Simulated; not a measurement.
## HgTe (P6_3/mmc)

Method: DFT PBE+D3(BJ), scalar-relativistic, plane waves, PAW.

Settings: cutoff 420 eV, Γ-centred mesh 12×12×4 on the computed 8-atom cell, Gaussian smearing of 0.10 eV; no spin polarisation.

The structure is relaxed at this level of theory with its symmetry kept, and needn't be the ground state of this composition.

```
CELL_PARAMETERS angstrom
4.62459 0.00000 0.00000
-2.31229 4.00501 0.00000
0.00000 0.00000 15.68217
ATOMIC_POSITIONS crystal
Hg 0.33333 0.66667 0.07034
Hg 0.66667 0.33333 0.92966
Hg 0.66667 0.33333 0.57034
Hg 0.33333 0.66667 0.42966
Te 0.66667 0.33333 0.13071
Te 0.33333 0.66667 0.86929
Te 0.33333 0.66667 0.63071
Te 0.66667 0.33333 0.36929
```

Kohn–Sham band gap?

none (metal).

Density of states at the Fermi level?

0.4 states/eV per cell.

Orbital (Löwdin) character within 0.5 eV of the Fermi level?

Te 5p 83 %.

Bader charge by site (e)?

Hg (4 in the cell) 0.12, Te (4 in the cell) -0.12.

Spin-orbit coupling is left out, which matters for the bands of heavy elements.

The cell was found from a structure generator's guess, not taken from experiment. Löwdin shares on free-atom orbitals overweight diffuse shells.

Wall times with 8 atoms in the input, where recorded: PBE+D3(BJ) single point, 10 min; PBE+D3(BJ) cell relaxation, 14 min. They ran on one thread of Arm Neoverse N1. The times give a sense of scale, and aren't a controlled comparison. The hosts were shared, so the times are rough. The program was a development build.
